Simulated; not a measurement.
input.yaml

```yaml
crystal:
  lattice:
    - [14.0, 0.0, 0.0]
    - [0.0, 14.4, 0.0]
    - [0.0, 0.0, 14.8]
  atoms:
    - { symbol: Zn, position: [0.5, 0.5, 0.5], spin: 0.01 }
  symmetry: { detect: false, time_reversal: true }
hamiltonian:
  xc: pbe
  pseudopotentials:
    kind: paw
    paw:
      Zn: "pseudopotentials/Zn.paw"
basis:
  ecutwfc: 420
  fft_grid_basis: typed
kpoints:
  mp_grid: { grid: [1, 1, 1], shift: [0, 0, 0] }
magnetization:
  spin_polarized: true
scf:
  occupations: { method: fermi_dirac, width: 0.01 }
output:
  write_density: true
  write_potential: true
  elf: true
  volumetric_format: npy
```

Terminal output

```
Engine: dft, aarch64-unknown-linux-gnu
Pseudopotentials: kind: paw
Pseudopotential: Zn, paw, valence charge 12, recommended cutoff 420 eV (normal) 
Functional definition: PBE
  parameter kappa = 0.804
  parameter beta = 0.06672455060314922
  exchange = pbe_x(kappa = kappa, mu = beta*pi^2/3)
  correlation = pbe_c(beta = beta)
Crystal: 1 atoms, lattice volume = 2983.680 Å³
Basis set: ecut = 420 eV, 58327 PW (Γ)
Bands: 11, of which v1, the nominal top of the filled ones, is band 6 counted from 1 (5 counted from 0)
Symmetry: 1 space group operations
k-points: 1
Non-local potential: Zn, projectors of the file, l = 0: 2, l = 1: 2, l = 2: 3, l = 3: 1
PAW form: soft (Blöchl's): semilocal exchange-correlation on the pseudo side does not see the compensation charge
PAW one-centre angular grid: Zn, 590 points (default); XC on 64 Gauss nodes
Initial density: superposition of atomic densities (neutral atoms: chi_scale 0, normalization atom)
Starting moments: Σ|m| = 0.01 μB on 1 of 1 site
Initial wavefunctions: pseudopotential atomic-orbital guess
Functional: x = pbe(κ = 0.804, μ = 0.2195149727645171), c = pbe(β = 0.06672455060314922)
iter 1 solved again at ethr=4.22e-7 eV; its pass at ethr=3.10e-3 eV (dr2=5.06e-5 eV) is discarded
SCF iter   1: F=—  HF=-3317.922979 eV  |F-HF|=—  |Δ(HF+E_count)|=         —  Δρ=9.43e-5 (↑9.43e-5 ↓7.09e-5)  dr2=1.03e-5  dr2_m=1.84e-4  M=0.000 μB ∫|m|=0.000 μB  β_m=0.30  ethr=4.22e-7  ⟨swp⟩=6.0  Hψ=284  notcnv=0
spin=Collinear: Resta preconditioning applied to the charge; magnetization (m = ρ↑ − ρ↓) channel mixes plain (no charge-response kernel on spin).
SCF iter   2: F=—  HF=-3317.922992 eV  |F-HF|=—  |Δ(HF+E_count)|=   1.30e-5  Δρ=7.23e-5 (↑7.23e-5 ↓4.52e-5)  dr2=1.31e-5  dr2_m=9.27e-5  M=0.000 μB ∫|m|=0.000 μB  β_m=0.30  ethr=8.59e-8  ⟨swp⟩=4.0  Hψ=48  notcnv=0
SCF iter   3: F=—  HF=-3317.922986 eV  |F-HF|=—  |Δ(HF+E_count)|=   6.39e-6  Δρ=6.55e-5 (↑6.55e-5 ↓2.18e-5)  dr2=3.80e-5  dr2_m=4.67e-5  M=0.000 μB ∫|m|=0.000 μB  β_m=0.30  ethr=8.59e-8  ⟨swp⟩=4.0  Hψ=46  notcnv=0
SCF iter   4: F=—  HF=-3317.923006 eV  |F-HF|=—  |Δ(HF+E_count)|=   2.00e-5  Δρ=3.07e-5 (↑2.79e-5 ↓3.07e-5)  dr2=2.93e-7  dr2_m=2.35e-5  M=0.000 μB ∫|m|=0.000 μB  β_m=0.30  ethr=8.59e-8  ⟨swp⟩=7.0  Hψ=58  notcnv=0
SCF iter   5: F=—  HF=-3317.923007 eV  |F-HF|=—  |Δ(HF+E_count)|=   1.31e-6  Δρ=2.33e-5 (↑1.84e-5 ↓2.33e-5)  dr2=5.46e-7  dr2_m=1.19e-5  M=0.000 μB ∫|m|=0.000 μB  β_m=0.30  ethr=8.33e-10  ⟨swp⟩=7.5  Hψ=98  notcnv=0
SCF iter   6: F=—  HF=-3317.923008 eV  |F-HF|=—  |Δ(HF+E_count)|=   4.74e-7  Δρ=1.49e-5 (↑1.49e-5 ↓1.47e-5)  dr2=2.09e-9  dr2_m=5.99e-6  M=0.000 μB ∫|m|=0.000 μB  β_m=0.30  ethr=8.33e-10  ⟨swp⟩=7.0  Hψ=118  notcnv=0
SCF iter   7: F=—  HF=-3317.923008 eV  |F-HF|=—  |Δ(HF+E_count)|=   2.96e-7  Δρ=1.07e-5 (↑1.03e-5 ↓1.07e-5)  dr2=2.24e-9  dr2_m=3.02e-6  M=0.000 μB ∫|m|=0.000 μB  β_m=0.30  ethr=1.74e-11  ⟨swp⟩=2.5  Hψ=48  notcnv=0
...
WARN: The output density's exchange-correlation potential varies sharply where the density is thin. Do not read a vacuum level from v_tot or v_xc, or from such a field of the output density. On a cell that repeats whose density bears no net charge and no dipole along the vacuum's axis use v_es (v_loc + v_h of the components); under efield.dipole_correction with no amplitude use v_es + v_field, which holds any external_charges[].barrier, or the levels of the report's work_function block, which leave it out; under a non-zero efield.amplitude the vacuum is tilted and has no level; on a cell that repeats and bears such a dipole with no correction it is tilted too, and efield.dipole_correction with no amplitude gives each side of its ramp a level where efield: is served; in a cell that repeats whose density bears a net charge (total_charge, or a fill off its count) it is curved and has none; of a slab under crystal.periodic whose density bears no net charge use v_es, which has a level on each side, short of where the two are joined; of another it falls or rises all the way out and has none; of a slab beside external_charges read slab_vacuum_level instead, which it has where they leave it neutral. The grid or the basis barely resolves most such structure, and the values can differ between equally converged runs; as a rule a tighter scf.convergence.dr2_threshold does not remove it. Where the density itself ripples (under the LDA too) a higher basis.ecutwfc lessens it. The files hold the spikes' plane waves up to the density's cutoff. Files: v_tot_of_output_density and the like, and their columns of v_z.tsv (output.write_potential); v_xc_of_output_density and the like, and their columns of v_comp_z.tsv (output.write_potential_components). Measured: with its Gaussian average of σ = 0.25 Å subtracted twice, the exchange-correlation potential is over 0.1 eV at 2109 of the grid points where the equally averaged density (valence and model cores) is under 1e-3 e/Å³, and 1.03 eV at the most among them, at an averaged density of 9.4e-4 e/Å³. The input density's (outcome.potential() and, of a run that writes arrays, v_tot and v_xc) is over 0.1 eV, so measured, at 2112 points of its own thin density, 1.16 eV at the most. See output.write_potential in the manual, Limitations
SCF converged after 10 iterations
Magnetization: 0.0000 μB (6.0000 up, 6.0000 down)
Absolute magnetization: 0.0000 μB (∫|ρ↑−ρ↓|, with the PAW one-centre terms)
Spin contamination: 0.0000 ħ² per cell (⟨S²⟩ above its minimum at these occupations)
Per-site moments (μB) at R_I (Å): [(2.7894642536197722e-11, 5.775)]
Free energy (F): -3317.923008 eV
Harris-Foulkes:  -3317.923008 eV  (|F-HF|=6.37e-12)
Internal energy: -3317.923008 eV  (E = F + TS)
E sigma→0 (E₀):  -3317.923008 eV
Fermi energy:    -3.472338 eV
--- Per-component energies (eV) ---
  E_band       = -112.375652
  E_kinetic    = 128.588889
  E_local      = -3376.869320  (includes V_loc(G=0)·N_el)
  E_nonlocal   = 612.503364
  E_hartree    = 1482.610879
  E_xc         = -134.692098
  E_vxc        = -48.053797  (∫ρ·V_xc dr)
  E_paw        = -1825.891687  (= ΣΔE_a)
  E_vpaw       = -393.766008  (= ΣTr[D̂ρ^β])
  E_aug_tail   = -0.000361  (compensation charges beyond the density's cutoff)
  E_ewald      = -204.172675
  E_smearing   = -0.000000  (= −TS)
  E_closure    = 0.000000  (closes the sum)
  Σ components = -3317.923008   (vs F -3317.923008, Δ=0.00e0)
--- Band table (eV) ---
  k-point 0 ↑: bands = ["-10.0576", "-10.0576", "-10.0576", "-10.0576", "-10.0576", "-5.8996", "-1.0349", "-1.0341", "-1.0332", "-0.0918", "0.6240"]
  k-point 0 ↓: bands = ["-10.0576", "-10.0576", "-10.0576", "-10.0576", "-10.0576", "-5.8996", "-1.0349", "-1.0341", "-1.0332", "-0.0918", "0.6240"]
```

Command:

```sh
dft run input.yaml --threads 4 --pin off --max-ram 8192MiB --backend cpu --events-out ev --progress --plain --runs-dir out
```

On 4 threads of Arm Neoverse V1 (shared host) this took about 12 s of wall time and 38 s of CPU time, with 1.5 GiB at the peak.
